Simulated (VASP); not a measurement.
# EuSe (Fm-3m) in VASP: further runs

Runs on EuSe. Level: PBE+U. Tasks: single point.

Everything below comes from runs of VASP 6.6.1. Logs are shortened: lines on timing, memory, paths and dates and some standing lists are left out, and cuts for length are marked.

**1. The structure**

The structure is cubic, space group Fm-3m (No. 225). The conventional cell has a = 6.178 Å, b = 6.178 Å, c = 6.178 Å, α = 90.00°, β = 90.00°, γ = 90.00°. Eu (site symmetry m-3m) is surrounded by 6 Se at 3.09 Å. Se (site symmetry m-3m) has 6 Eu at 3.09 Å as nearest neighbours.

The cell comes from a database or a generator and needn't be the stable form of this composition.

**2. Single point, PBE+U, collinear spin, typed start**

INCAR

```
SYSTEM = EuSe
PREC = Accurate
ENCUT = 520
EDIFF = 1E-7
ISMEAR = 0
SIGMA = 0.05
LREAL = .False.
LASPH = .True.
NELM = 150
ALGO = Normal
ISIF = 2
LWAVE = .False.
LCHARG = .True.
ISPIN = 2
MAGMOM = 7 0
LORBIT = 11
LMAXMIX = 6
LDAU = .True.
LDAUTYPE = 2
LDAUL = 3 -1
LDAUU = 5 0
LDAUJ = 0 0
LDAUPRINT = 1
GGA = PE
LELF = .True.
LVHAR = .True.
NBANDS = 22
```

KPOINTS

```
regular mesh
0
Gamma
  5 5 5
  0 0 0
```

POSCAR

```
EuSe
1.0
    0.0000000000      3.0890002100      3.0890002100
    3.0890002100      0.0000000000      3.0890002100
    3.0890002100      3.0890002100      0.0000000000
Eu Se
1 1
Direct
    0.5000000000      0.5000000000      0.5000000000
    0.0000000000      0.0000000000      0.0000000000
```

Potentials or basis: VASP PAW PBE potentials, release 64 (Eu, Se).

Command:

```sh
> cat potpaw_PBE.64/Eu/POTCAR potpaw_PBE.64/Se/POTCAR > POTCAR
> mpirun -np 1 vasp_std > vasp.out
```

OUTCAR:

```text
SYSTEM = EuSe
   PREC = Accurate
   ENCUT = 520
   EDIFF = 1E-7
   ISMEAR = 0
   LREAL = .False.
   LASPH = .True.
   NELM = 150
   ISIF = 2
   ISPIN = 2
   LORBIT = 11
   GGA = PE

 ion  position               nearest neighbor table
   1  0.500  0.500  0.500-   2 3.09   2 3.09   2 3.09   2 3.09   2 3.09   2 3.09
   2  0.000  0.000  0.000-   1 3.09   1 3.09   1 3.09   1 3.09   1 3.09   1 3.09

  LATTYP: Found a face centered cubic cell.
 ALAT       =     6.1780004200

  Lattice vectors:

 A1 = (   0.0000000000,   3.0890002100,   3.0890002100)
 A2 = (   3.0890002100,   0.0000000000,   3.0890002100)
 A3 = (   3.0890002100,   3.0890002100,   0.0000000000)

Analysis of symmetry for initial positions (statically):
=====================================================================
 Subroutine PRICEL returns:
 Original cell was already a primitive cell.

 Routine SETGRP: Setting up the symmetry group for a
 face centered cubic supercell.

 Subroutine GETGRP returns: Found 48 space group operations
 (whereof 48 operations were pure point group operations)
 out of a pool of 48 trial point group operations.

The static configuration has the point symmetry O_h .

Analysis of symmetry for dynamics (positions and initial velocities):
=====================================================================
 Subroutine PRICEL returns:
 Original cell was already a primitive cell.

 Routine SETGRP: Setting up the symmetry group for a
 face centered cubic supercell.

 Subroutine GETGRP returns: Found 48 space group operations
 (whereof 48 operations were pure point group operations)
 out of a pool of 48 trial point group operations.

The dynamic configuration has the point symmetry O_h .

Analysis of structural, dynamic, and magnetic symmetry:
=====================================================================
 Subroutine PRICEL returns:
 Original cell was already a primitive cell.

 Routine SETGRP: Setting up the symmetry group for a
 face centered cubic supercell.

 Subroutine GETGRP returns: Found 48 space group operations
 (whereof 48 operations were pure point group operations)
 out of a pool of 48 trial point group operations.

The overall configuration has the point symmetry O_h .

 Subroutine INISYM returns: Found 48 space group operations
 (whereof 48 operations are pure point group operations),
 and found     1 'primitive' translations

----------------------------------------------------------------------------------------

                                     Primitive cell

  volume of cell :      58.9500

  direct lattice vectors                    reciprocal lattice vectors
     0.000000000  3.089000210  3.089000210    -0.161864670  0.161864670  0.161864670
     3.089000210  0.000000000  3.089000210     0.161864670 -0.161864670  0.161864670
     3.089000210  3.089000210  0.000000000     0.161864670  0.161864670 -0.161864670

  length of vectors
     4.368505991  4.368505991  4.368505991     0.280357833  0.280357833  0.280357833

  position of ions in fractional coordinates (direct lattice)
     0.500000000  0.500000000  0.500000000
     0.000000000  0.000000000  0.000000000

  ion indices of the primitive-cell ions
   primitive index   ion index
                 1           1
                 2           2

----------------------------------------------------------------------------------------

 KPOINTS: regular mesh

Automatic generation of k-mesh.
 Grid dimensions read from file:
 generate k-points for:    5    5    5

 Generating k-lattice:

[... 54 lines left out ...]
   POTIM  = 0.5000    time-step for ionic-motion
   TEBEG  =    0.0;   TEEND  =   0.0 temperature during run
   PSTRESS=    0.0 pullay stress
   NELECT =      23.0000    total number of electrons
   NUPDOWN=      -1.0000    fix difference up-down
   EMIN   =  10.00;   EMAX   =-10.00  energy-range for DOS
   EFERMI =   0.00;   METHOD = LEGACY
   ISMEAR =     0;   SIGMA  =   0.05  broadening in eV -4-tet -1-fermi 0-gaus
   EFERMI_NEDOS =   21; number of points for ismear=-14 and -15
   IALGO  =     38    algorithm
   IMIX   =      4    mixing-type and parameters
     AMIX     =   0.40;   BMIX     =  1.00
     AMIX_MAG =   1.60;   BMIX_MAG =  1.00
  volume/ion in A,a.u.               =      29.47       198.91
  Fermi-wavevector in a.u.,A,eV,Ry     =   1.196252  2.260589 19.470208  1.431020
  Thomas-Fermi vector in A             =   2.332197
   LORBIT       =     11    0 simple, 1 ext, 2 COOP (PROOUT), +10 PAW based schemes
 LDA+U is selected, type is set to LDAUTYPE =  2
   angular momentum for each species LDAUL =     3   -1
   U (eV)           for each species LDAUU =   5.0  0.0
   J (eV)           for each species LDAUJ =   0.0  0.0
   GGA     = PE    functional components
   LHFCALC =     F    Hartree Fock is set to
   AEXX    =    0.0000 exact exchange contribution
   IVDW    =     0    specifies the selected vdW correction
   LEPSILON=     F    determine dielectric tensor
   LRPA    =     F    only Hartree local field effects (RPA)
 spin polarized calculation
 Gauss-broadening in eV      SIGMA  =   0.05
  energy-cutoff  :      520.00
  volume of cell :       58.95
 maximum number of plane-waves:      1604
   NGX = 17   NGY = 17   NGZ = 17

atom =   1  type =  1  l = 3

 onsite density matrix

spin component  1

  0.9742  0.0000 -0.0010  0.0000 -0.0000  0.0000 -0.0000
  0.0000  0.9748 -0.0000 -0.0000 -0.0000  0.0000  0.0000
 -0.0010 -0.0000  0.9747  0.0000 -0.0000 -0.0000  0.0000
  0.0000 -0.0000  0.0000  0.9734  0.0000  0.0000 -0.0000
 -0.0000 -0.0000 -0.0000  0.0000  0.9747 -0.0000  0.0010
  0.0000  0.0000 -0.0000  0.0000 -0.0000  0.9755 -0.0000
 -0.0000  0.0000  0.0000 -0.0000  0.0010 -0.0000  0.9742

spin component  2

  0.0017  0.0000  0.0008  0.0000 -0.0000 -0.0000 -0.0000
  0.0000  0.0000 -0.0000  0.0000 -0.0000 -0.0000 -0.0000
  0.0008 -0.0000  0.0013  0.0000  0.0000 -0.0000 -0.0000
  0.0000  0.0000  0.0000  0.0023 -0.0000 -0.0000 -0.0000
 -0.0000 -0.0000  0.0000 -0.0000  0.0013  0.0000 -0.0008
 -0.0000 -0.0000 -0.0000 -0.0000  0.0000  0.0007 -0.0000
 -0.0000 -0.0000 -0.0000 -0.0000 -0.0008 -0.0000  0.0017

 occupancies and eigenvectors

  o =  0.0000  v =  0.0000  0.0000  0.0000  0.0000  0.0000  0.0000  0.0000  0.0000 -1.0000 -0.0000  0.0000 -0.0000 -0.0000 -0.0000      0.0000  0.0000  0.0000  0.0000  0.0000  0.0000  0.0000  0.0000  0.0000  0.0000  0.0000  0.0000  0.0000  0.0000
  o =  0.0007  v =  0.0000  0.0000  0.0000  0.0000  0.0000  0.0000  0.0000  0.6124  0.0000 -0.7906 -0.0000  0.0005 -0.0033  0.0004      0.0000  0.0000  0.0000  0.0000  0.0000  0.0000  0.0000  0.0000  0.0000  0.0000  0.0000  0.0000  0.0000  0.0000
  o =  0.0007  v =  0.0000  0.0000  0.0000  0.0000  0.0000  0.0000  0.0000 -0.0020  0.0000  0.0026 -0.0000  0.0083 -0.9999  0.0064      0.0000  0.0000  0.0000  0.0000  0.0000  0.0000  0.0000  0.0000  0.0000  0.0000  0.0000  0.0000  0.0000  0.0000
  o =  0.0007  v =  0.0000  0.0000  0.0000  0.0000  0.0000  0.0000  0.0000 -0.0004 -0.0000  0.0005  0.0000  0.7905  0.0105  0.6123      0.0000  0.0000  0.0000  0.0000  0.0000  0.0000  0.0000  0.0000  0.0000  0.0000  0.0000  0.0000  0.0000  0.0000
  o =  0.0023  v =  0.0000  0.0000  0.0000  0.0000  0.0000  0.0000  0.0000  0.0000 -0.0000  0.0000 -1.0000 -0.0000  0.0000  0.0000      0.0000  0.0000  0.0000  0.0000  0.0000  0.0000  0.0000  0.0000  0.0000  0.0000  0.0000  0.0000  0.0000  0.0000
  o =  0.0023  v =  0.0000  0.0000  0.0000  0.0000  0.0000  0.0000  0.0000  0.7906  0.0000  0.6124  0.0000 -0.0000 -0.0000 -0.0000      0.0000  0.0000  0.0000  0.0000  0.0000  0.0000  0.0000  0.0000  0.0000  0.0000  0.0000  0.0000  0.0000  0.0000
  o =  0.0023  v =  0.0000  0.0000  0.0000  0.0000  0.0000  0.0000  0.0000  0.0000 -0.0000  0.0000  0.0000 -0.6124 -0.0000  0.7906      0.0000  0.0000  0.0000  0.0000  0.0000  0.0000  0.0000  0.0000  0.0000  0.0000  0.0000  0.0000  0.0000  0.0000
  o =  0.9734  v =  0.0000 -0.0000 -0.0000 -0.9764  0.1321  0.0000 -0.1706  0.0000  0.0000  0.0000  0.0000  0.0000  0.0000  0.0000      0.0000  0.0000  0.0000  0.0000  0.0000  0.0000  0.0000  0.0000  0.0000  0.0000  0.0000  0.0000  0.0000  0.0000
  o =  0.9734  v =  0.0000  0.0000 -0.0000 -0.2158 -0.5979  0.0000  0.7719  0.0000  0.0000  0.0000  0.0000  0.0000  0.0000  0.0000      0.0000  0.0000  0.0000  0.0000  0.0000  0.0000  0.0000  0.0000  0.0000  0.0000  0.0000  0.0000  0.0000  0.0000
  o =  0.9734  v = -0.7906  0.0000 -0.6124  0.0000 -0.0000  0.0000 -0.0000  0.0000  0.0000  0.0000  0.0000  0.0000  0.0000  0.0000      0.0000  0.0000  0.0000  0.0000  0.0000  0.0000  0.0000  0.0000  0.0000  0.0000  0.0000  0.0000  0.0000  0.0000
  o =  0.9748  v =  0.0000 -1.0000 -0.0000  0.0000 -0.0000  0.0000 -0.0000  0.0000  0.0000  0.0000  0.0000  0.0000  0.0000  0.0000      0.0000  0.0000  0.0000  0.0000  0.0000  0.0000  0.0000  0.0000  0.0000  0.0000  0.0000  0.0000  0.0000  0.0000
  o =  0.9755  v =  0.0000  0.0000  0.0000  0.0000 -0.7897  0.0482 -0.6117  0.0000  0.0000  0.0000  0.0000  0.0000  0.0000  0.0000      0.0000  0.0000  0.0000  0.0000  0.0000  0.0000  0.0000  0.0000  0.0000  0.0000  0.0000  0.0000  0.0000  0.0000
  o =  0.9755  v = -0.6124 -0.0000  0.7906 -0.0000  0.0000 -0.0000  0.0000  0.0000  0.0000  0.0000  0.0000  0.0000  0.0000  0.0000      0.0000  0.0000  0.0000  0.0000  0.0000  0.0000  0.0000  0.0000  0.0000  0.0000  0.0000  0.0000  0.0000  0.0000
  o =  0.9755  v =  0.0000  0.0000  0.0000  0.0000  0.0381  0.9988  0.0295  0.0000  0.0000  0.0000  0.0000  0.0000  0.0000  0.0000      0.0000  0.0000  0.0000  0.0000  0.0000  0.0000  0.0000  0.0000  0.0000  0.0000  0.0000  0.0000  0.0000  0.0000

 number of electron      22.9999993 magnetization       6.9999991

 Free energy of the ion-electron system (eV)
  ---------------------------------------------------
  ext. energy  EPLUGINS =         0.00000000
  ---------------------------------------------------
  free energy    TOTEN  =       -18.41469304 eV

  energy without entropy =      -18.41469304  energy(sigma->0) =      -18.41469304

 E-fermi :   3.1112     XC(G=0):  -9.3455

 val. band max:        2.8949972387   @ k =   0.0000   0.0000   0.0000
 cond. band min:       3.3191108627   @ k =   0.4000   0.4000   0.0000
 fundamental gap:      0.4241136239
 Fermi energy:         3.1111579918

 spin component 1

 k-point     1 :       0.0000    0.0000    0.0000
  band No.  band energies     occupation
      1     -37.1417      1.00000
      2     -16.0410      1.00000
      3     -16.0410      1.00000
      4     -16.0410      1.00000
      5      -9.8439      1.00000
      6       1.0754      1.00000
[... 239 lines left out ...]
     21       9.5753      0.00000
     22      10.9438      0.00000
 Fermi energy:         3.1111579918

 spin component 2

 k-point     1 :       0.0000    0.0000    0.0000
  band No.  band energies     occupation
      1     -34.0010      1.00000
      2     -13.7667      1.00000
      3     -13.7667      1.00000
      4     -13.7667      1.00000
      5      -9.8553      1.00000
      6       1.5312      1.00000
[... 239 lines left out ...]
     21      11.9255      0.00000
     22      12.4480      0.00000

------------------------ aborting loop because EDIFF is reached ----------------------------------------

  FORCE on cell =-STRESS in cart. coord.  units (eV):
  Direction    XX          YY          ZZ          XY          YZ          ZX
  --------------------------------------------------------------------------------------
  -------------------------------------------------------------------------------------
  Total        0.4148287      0.4148287      0.4148287      0.0000000      0.0000000      0.0000000
  in kB       11.2744562     11.2744562     11.2744562      0.0000000      0.0000000      0.0000000
  external PRESSURE =      11.2744562 kB  Pullay stress =       0.0000000 kB

 VOLUME and BASIS-vectors are now :
 -----------------------------------------------------------------------------
  energy-cutoff  :      520.00
  volume of cell :       58.95
      direct lattice vectors                 reciprocal lattice vectors
     0.000000000  3.089000210  3.089000210    -0.161864670  0.161864670  0.161864670
     3.089000210  0.000000000  3.089000210     0.161864670 -0.161864670  0.161864670
     3.089000210  3.089000210  0.000000000     0.161864670  0.161864670 -0.161864670

 POSITION                                       TOTAL-FORCE (eV/Angst)
 -----------------------------------------------------------------------------------
      3.08900      3.08900      3.08900         0.000000      0.000000      0.000000
      0.00000      0.00000      0.00000        -0.000000     -0.000000      0.000000
 -----------------------------------------------------------------------------------
    total drift:                               -0.000000     -0.000000      0.000000

  FREE ENERGIE OF THE ION-ELECTRON SYSTEM (eV)
  ---------------------------------------------------
  free  energy   TOTEN  =       -18.4146930417 eV

  energy  without entropy=      -18.4146930416  energy(sigma->0) =      -18.41469304

 total charge

# of ion       s       p       d       f       tot
--------------------------------------------------
    1        2.029   5.783   0.241   6.823  14.875
    2        1.432   2.470   0.008   0.000   3.910
--------------------------------------------------
tot          3.461   8.252   0.249   6.823  18.785

 magnetization (x)

# of ion       s       p       d       f       tot
--------------------------------------------------
    1       -0.015  -0.118   0.045   6.806   6.717
    2       -0.005  -0.055   0.004   0.000  -0.057
--------------------------------------------------
tot         -0.021  -0.174   0.049   6.806   6.660
```

Run time: 55 s. Hardware: 1 thread of Intel Xeon Platinum 8488C (Sapphire Rapids), shared host; peak memory 0.21 GiB.

What came out:

| Property | Result |
| --- | --- |
| Free energy | -18.4147 eV |
| Pressure | 1.1 GPa |
| Band gap on the k mesh | 0.42 eV, indirect (least direct gap 0.72 eV) |
| Net moment | 7.00 μB per cell |
| Site moments | Eu +6.72; Se -0.06 μB |
| Valence electrons inside the program's atomic spheres | Eu 14.88; Se 3.91 |

Eigenvalues of the final occupation matrices:
| site | spin | trace | eigenvalues |
| --- | --- | --- | --- |
| site 1 f | 1 | 6.82 | 0.97 0.97 0.97 0.97 0.98 0.98 0.98 |
| site 1 f | 2 | 0.01 | 0.00 0.00 0.00 0.00 0.00 0.00 0.00 |

Caveat: spin-orbit coupling is left out, which moves the levels of the heavy elements; an odd mesh through Γ misses points on the zone boundary, where band edges often lie; a cell with one magnetic atom can't hold antiferromagnetic order, which such compounds often take.

**3. Single point, PBE+U, collinear spin, twin_end start**

INCAR

```
PREC = Accurate
ENCUT = 520
EDIFF = 1E-6
ISMEAR = 0
SIGMA = 0.05
LREAL = False
LASPH = True
NELM = 150
ALGO = Normal
ISIF = 2
LWAVE = False
LCHARG = False
ISPIN = 2
MAGMOM = 6.89 -0.06
LORBIT = 11
LMAXMIX = 6
LDAU = True
LDAUTYPE = 2
LDAUL = 3 -1
LDAUU = 5 0
LDAUJ = 0 0
LDAUPRINT = 1
GGA = PE
NBANDS = 22
```

KPOINTS

```
Automatic mesh
0
Gamma
  5 5 5
```

POSCAR is that of step 2.

Potentials or basis: VASP PAW PBE potentials, release 64 (Eu, Se).

Command:

```sh
> cat potpaw_PBE.64/Eu/POTCAR potpaw_PBE.64/Se/POTCAR > POTCAR
> mpirun -np 1 vasp_std > vasp.out
```

Wall time 59 s (1 thread of Intel Xeon Platinum 8488C (Sapphire Rapids), shared host); peak memory 0.21 GiB.

It converged, with:

```
Free energy                                           : -18.4147 eV
Pressure                                              : 1.1 GPa
Band gap on the k mesh                                : 0.42 eV, indirect (least direct gap 0.72 eV)
Net moment                                            : 7.00 μB per cell
Site moments                                          : Eu +6.72; Se -0.06 μB
Valence electrons inside the program's atomic spheres : Eu 14.88; Se 3.91
```

Levels at points of the mesh, in eV from the valence-band top:
Spin up:
```
           k point  band 13  band 14  band 15  band 16  band 17  band 18
(0.00, 0.00, 0.00)     0.00     0.00     0.00     1.49     2.07     2.07
```
Spin down:
```
           k point  band 4  band 5  band 6  band 7  band 8  band 9  band 10  band 11  band 12  band 13
(0.00, 0.00, 0.00)  -16.66  -12.75   -1.36   -1.36   -1.36    1.90     2.70     2.70     2.70     3.62
```

Eigenvalues of the final occupation matrices:
```csv
site,spin,trace,eigenvalues
site 1 f,1,6.82,0.97 0.97 0.97 0.97 0.98 0.98 0.98
site 1 f,2,0.01,0.00 0.00 0.00 0.00 0.00 0.00 0.00
```

Caveat: spin-orbit coupling is left out, which moves the levels of the heavy elements; an odd mesh through Γ misses points on the zone boundary, where band edges often lie; a cell with one magnetic atom can't hold antiferromagnetic order, which such compounds often take.

**4. Single point, PBE+U, collinear spin, zero start**

INCAR

```
  PREC = Accurate
  ENCUT = 520
  EDIFF = 1E-6
  ISMEAR = 0
  SIGMA = 0.05
  LREAL = F
  LASPH = T
  NELM = 150
  ALGO = Normal
  ISIF = 2
  LWAVE = F
  LCHARG = T
  ISPIN = 2
  MAGMOM = 0 0
  LORBIT = 11
  NUPDOWN = 0.0
  LMAXMIX = 6
  LDAU = T
  LDAUTYPE = 2
  LDAUL = 3 -1
  LDAUU = 5 0
  LDAUJ = 0 0
  LDAUPRINT = 1
  GGA = PE
  LELF = T
  LVHAR = T
  NBANDS = 22
```

KPOINTS

```
regular mesh
0
Gamma
  5 5 5
```

POSCAR is that of step 3.

Command:

```sh
> cat potpaw_PBE.64/Eu/POTCAR potpaw_PBE.64/Se/POTCAR > POTCAR
> mpirun -np 1 vasp_std > vasp.out
```

Run time: 46 s. Hardware: 1 thread of Intel Xeon Platinum 8488C (Sapphire Rapids), shared host; peak memory 0.21 GiB.

Results (log left out):

```yaml
Free_energy: -10.0238 eV
Pressure: -6.8 GPa
Net_moment: 0.00 μB per cell
Valence_electrons_inside_the_program's_atomic_spheres: Eu 14.41; Se 3.86
```

Eigenvalues of the final occupation matrices:
| site | spin | trace | eigenvalues |
| --- | --- | --- | --- |
| site 1 f | 1 | 3.14 | 0.01 0.06 0.06 0.06 0.99 0.99 0.99 |
| site 1 f | 2 | 3.14 | 0.01 0.06 0.06 0.06 0.99 0.99 0.99 |

Caveat: spin-orbit coupling is left out, which moves the levels of the heavy elements; the total moment is fixed, so each spin has its own Fermi level. The state reached can hang on the start; a lower one may exist.

**5. Summary**

```csv
spin,fixed moment (μB),gap on the mesh (eV),pressure (GPa),moment (μB)
"collinear, typed start",-,0.42,1.1,7.00
"collinear, twin_end start",-,0.42,1.1,7.00
"collinear, zero start",0.0,-,-6.8,0.00
```

Alike in all rows: task single point; level PBE+U; potentials or basis VASP PAW PBE potentials, release 64 (Eu, Se); Eu f U = 5.0 eV; cell as given; k mesh 5 × 5 × 5; cutoff (eV) 520; smearing gaussian 0.05 eV.

Caveats: spin-orbit coupling is left out, which moves the levels of the heavy elements; an odd mesh through Γ misses points on the zone boundary, where band edges often lie (some runs); a cell with one magnetic atom can't hold antiferromagnetic order, which such compounds often take (some runs); the total moment is fixed, so each spin has its own Fermi level (some runs).

Absolute energies hang on the potentials; compare differences alone.
